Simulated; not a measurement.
## What DFT gives for ThSb$_{2}$

```
Sb Th
1.0
     0.00000    4.36171    4.36171
     4.36171    0.00000    4.36171
     4.36171    4.36171    0.00000
Sb Th
4 2
Direct
  0.62500 0.62500 0.62500
  0.12500 0.62500 0.62500
  0.62500 0.62500 0.12500
  0.62500 0.12500 0.62500
  0.00000 0.00000 0.00000
  0.25000 0.25000 0.25000
```

Method: r2SCAN, no spin polarisation; PAW, plane waves to 500 eV, 7×7×7 Γ-centred mesh, fermi-dirac occupations (width 0.1 eV), atoms fixed.

(1) Is the cell too large or too small?

(2) Describe some of the short contacts.

(3) Metal or insulator?

(4) Which element gives electrons and which takes them?

Origin: a known structure type with other elements, at an estimated volume, so it need not be a known compound.

Answers

(1) The pressure is 2.2 GPa (compression positive), so with the atoms held at these fractions the cell would first expand.

(2) Sb–Sb at 3.08 Å: least valence density 0.24 e/Å³ and ELF 0.37 there. Sb–Th at 3.62 Å: least valence density 0.13 e/Å³ and ELF 0.14 there. Th–Th at 3.78 Å: least valence density 0.14 e/Å³ and ELF 0.36 there. Both are smooth PAW fields, read partly inside the augmentation spheres.

(3) It is a metal, with about 5.7 states/eV a cell as the mean within 0.25 eV of the Fermi level, mostly Th d (45 %), Sb p (23 %) and Th f (18 %).

(4) Bader charges in e: Th +1.11, Sb -0.56. In the mean Th gives up most and Sb takes most.

Run time: the run behind this (6 atoms in its input) took 35 s of wall time on one thread (processor not recorded). The program was a development build.
